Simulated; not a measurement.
Debugging a comparison of enthalpies under pressure of two structures of La (the DFT code, driven from Python).

Interactive session:
```pycon
>>> from dataclasses import dataclass
>>> import warnings
>>> import dft as az
>>> import numpy as np
>>> from tabulate import tabulate
>>> @dataclass(frozen=True)
... class Options:
...     kspacing: float = 0.27
...     smearing: str = "cold"
...     width_ev: float = 0.1
...
>>> opts = Options()
>>> def bcc(first, a):
...     return az.Crystal.bcc(first, a=a)
...
>>> def sc(a_site, a):
...     return (
...         az.Lattice.cubic(a)
...         .space_group(221)
...         .atom(a_site, [0, 0, 0])
...     )
...
>>> def ground_state(name, crystal, pressure=0.0):
...     calc = (
...         crystal.calculation()
...         .functional(az.Functional.PBESOL)
...         .basis(31 * az.Ry)
...         .kpoints(spacing=opts.kspacing)
...         .occupations(opts.smearing, width=opts.width_ev)  # smearing steadies the SCF of a metal
...     )
...     calc = calc.relax(force_tolerance=0.01, max_steps=30, cell=True, pressure=pressure)
...     return calc.run(threads=1)
...
>>> def volume_per_atom(outcome):
...     return abs(np.linalg.det(outcome.lattice.cell_ang)) / len(outcome.lattice.sites)
...
>>> warnings.simplefilter("ignore")
>>> phases = {}
>>> phases["bcc"] = bcc("La", 4.21)
>>> phases["sc"] = sc("La", 3.45)
>>> # H = E + PV, with 1 eV per cubic angstrom equal to 160.2 GPa
>>> pressures = [0, 20, 40, 60]
>>> enthalpy, volume = {name: [] for name in phases}, {name: [] for name in phases}
>>> for p in pressures:
...     for name, crystal in phases.items():
...         o = ground_state(name, crystal, pressure=p)
...         volume[name].append(volume_per_atom(o))
...         enthalpy[name].append(o.report["energy_sigma0_ev"] / len(o.lattice.sites) + p * volume[name][-1] / 16.021766)
...
>>> gap = np.array(enthalpy["sc"]) - np.array(enthalpy["bcc"])
>>> rows = [(p, va, vb, 1000 * d) for p, va, vb, d in zip(pressures, volume["bcc"], volume["sc"], gap)]
>>> print(tabulate(rows, headers=["P (GPa)", "V bcc (A^3/atom)", "V sc (A^3/atom)", "H(sc) - H(bcc) (meV/atom)"], floatfmt=".4f", tablefmt="simple"))
  P (GPa)    V bcc (A^3/atom)    V sc (A^3/atom)    H(sc) - H(bcc) (meV/atom)
---------  ------------------  -----------------  ---------------------------
        0             34.6129            32.8415                     362.9596
       20             23.0216            23.6683                    1048.4149
       40             19.7401            20.6227                    2381.4090
       60             18.0473            18.9267                    3475.6413
>>> crossings = [p0 - g0 * (p1 - p0) / (g1 - g0) for p0, p1, g0, g1 in zip(pressures, pressures[1:], gap, gap[1:]) if g0 * g1 < 0]
>>> print("crossing near", [round(float(p), 1) for p in crossings], "GPa") if crossings else print("no crossing in this range")
no crossing in this range
```

The session ran to its end, but the result can't be trusted. Why?

The fault: 1 eV per cubic angstrom is 160.21766 GPa, and another factor was typed. The correction:

```diff
--- before
+++ after
@@
         volume[name].append(volume_per_atom(o))
-        enthalpy[name].append(o.report["energy_sigma0_ev"] / len(o.lattice.sites) + p * volume[name][-1] / 16.021766)
+        enthalpy[name].append(o.report["energy_sigma0_ev"] / len(o.lattice.sites) + p * volume[name][-1] / 160.21766)
 gap = np.array(enthalpy["sc"]) - np.array(enthalpy["bcc"])
```

Interactive session:
```pycon
[earlier lines as before]
>>> for p in pressures:
...     for name, crystal in phases.items():
...         o = ground_state(name, crystal, pressure=p)
...         volume[name].append(volume_per_atom(o))
...         enthalpy[name].append(o.report["energy_sigma0_ev"] / len(o.lattice.sites) + p * volume[name][-1] / 160.21766)
...
>>> gap = np.array(enthalpy["sc"]) - np.array(enthalpy["bcc"])
>>> rows = [(p, va, vb, 1000 * d) for p, va, vb, d in zip(pressures, volume["bcc"], volume["sc"], gap)]
>>> print(tabulate(rows, headers=["P (GPa)", "V bcc (A^3/atom)", "V sc (A^3/atom)", "H(sc) - H(bcc) (meV/atom)"], floatfmt=".4f", tablefmt="simple"))
  P (GPa)    V bcc (A^3/atom)    V sc (A^3/atom)    H(sc) - H(bcc) (meV/atom)
---------  ------------------  -----------------  ---------------------------
        0             34.6129            32.8415                     362.9596
       20             23.0216            23.6683                     321.8576
       40             19.7401            20.6227                     398.2724
       60             18.0473            18.9267                     511.7388
>>> crossings = [p0 - g0 * (p1 - p0) / (g1 - g0) for p0, p1, g0, g1 in zip(pressures, pressures[1:], gap, gap[1:]) if g0 * g1 < 0]
>>> print("crossing near", [round(float(p), 1) for p in crossings], "GPa") if crossings else print("no crossing in this range")
no crossing in this range
```

Reading the output:
- At a fixed pressure a relaxation lowers the enthalpy F + PV, while F alone can rise.
- For the metals among these phases the mesh is modest: differences between phases can be off by up to 40 meV an atom.
- Only these two structures are compared, at zero temperature and with their symmetry kept; either may be hypothetical, and another phase may be lower than both. Differences under about 40 meV an atom lie within the error of mesh and functional.
- The cells are prototypes set up for this calculation and needn't exist.
- Run time: 30 s on 1 thread of Arm Neoverse V2, on a shared host, peak memory 0.38 GiB.
